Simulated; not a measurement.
Structure relaxation of Zr₂Ga

Computed with DFT PBE, scalar-relativistic, plane waves, PAW. Cutoff 420 eV, Γ-centred k mesh, Gaussian smearing, no spin polarisation in the final step.

Zr₂Ga was placed on the fluorite structure type (Fm-3m, No. 225), with Ga in place of Ca, Zr in place of F, at a guessed volume.

```xyz
3
Lattice="0.0000 3.1171 3.1171 3.1171 0.0000 3.1171 3.1171 3.1171 0.0000" Properties=species:S:1:pos:R:3 pbc="T T T"
Zr    1.5586    1.5586    1.5586
Zr    4.6757    4.6757    4.6757
Ga    0.0000    0.0000    0.0000
```

Cell and atoms relax at zero pressure; the relaxation can't lower the symmetry of the start. After a coarse first stage the cell is made exact in the group found at 0.06 Å.

Energies over the elements count from the elements' standard structures at the same level, with no empirical corrections.

**Question.** Which crystal results?

**Answer.** It keeps Fm-3m (No. 225). The result has the fluorite structure. Conventional cell: a = 6.482 Å. Zr is coordinated by 4 Ga at 2.81 Å and 6 Zr at 3.24 Å; Ga is coordinated by 8 Zr at 2.81 Å.

Space group Fm-3m (No. 225). a = 6.482 Å, b = 6.482 Å, c = 6.482 Å, α = 90.00°, β = 90.00°, γ = 90.00°
```tsv
atom	site	symmetry	x	y	z
Zr	8c	-43m	0.2500	0.7500	0.7500
Ga	4a	m-3m	0.0000	0.0000	0.0000
```

**Question.** What are its volume, energy, density and gap?

**Answer.** The volume per atom is 22.69 Å³. The density is 6.15 g/cm³ and the energy over the elements is -0.13 eV/atom. The gap on the 12×12×12 mesh is 0 eV (a metal).

The final run used a 12×12×12 mesh on its 3-atom cell and 0.10 eV smearing. For metals, differences of a few meV/atom aren't resolved. A structure relaxed within its symmetry needn't be a true minimum.

Cost: 3 runs of about 0.63 core-minutes in all, on Arm Neoverse V1 (shared hosts).